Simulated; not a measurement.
# Energy, volume and coordination in AlB₂As₃

Theory: DFT PBE, scalar-relativistic, plane waves, PAW. Settings: cutoff 420 eV, Γ-centred meshes spaced at most about 0.3 Å⁻¹, and about 0.25 Å⁻¹ or finer for metals (2π included), Gaussian smearing. No spin polarisation.

These are static total energies at zero pressure. Rows are sorted by volume; energies count from the lowest form computed. Coordination counts As atoms around Al and B (those within 1.25 times the shortest such distance or 1.15 times the sum of covalent radii; a plus sign parts nearer from farther groups; the shortest distance is added where it is long for a bond). The table shows 5 of 9 forms computed.

| row | form | source | atoms | coordination | V (Å³/atom) | gap on mesh (eV) | ΔE (meV/atom) |
| --- | --- | --- | --- | --- | --- | --- | --- |
| 1 | P-3m1 | invented | 6 | Al 6 from 2.9 Å, B 3+3 | 14.9 | 0 | 520 |
| 2 | I4/mmm | invented | 6 | Al 12 from 3.2 Å, B 4 | 15.1 | 0 | 698 |
| 3 | I-4m2 | invented | 6 | Al 4, B 4 | 16.8 | 0.63 | 0 |
| 4 | P6_3mc | invented | 12 | Al 4, B 4 | 16.9 | 0.15 | 43 |
| 5 | P3m1 | invented | 6 | Al 4, B 4 | 16.9 | 0.36 | ? |

The cell of row 5:

```
Al B As
1.0
     3.59754    0.00000    0.00000
    -1.79877    3.11556    0.00000
     0.00000    0.00000    9.05779
Al B As
1 2 3
Direct
  0.33333 0.66667 0.66933
  0.00000 0.00000 0.01791
  0.66667 0.33333 0.32037
  0.33333 0.66667 0.94394
  0.66667 0.33333 0.55050
  0.00000 0.00000 0.24794
```

**Question.** How far above the lowest form does the open row lie?

**Answer.** 30 meV/atom, which puts it above row 3 and below row 4. Counting As atoms around Al and B, row 5 and the lowest form (row 3) both have Al 4, B 4. Shaken at random and relaxed again, this cell came back.

An observed structure of this formula, if there is one, may be missing.

Kohn–Sham gaps at this level usually fall short of measured ones. Cells without such a test can be saddle points. Some candidate types were left out of the draw beforehand, so a known form may be missing.
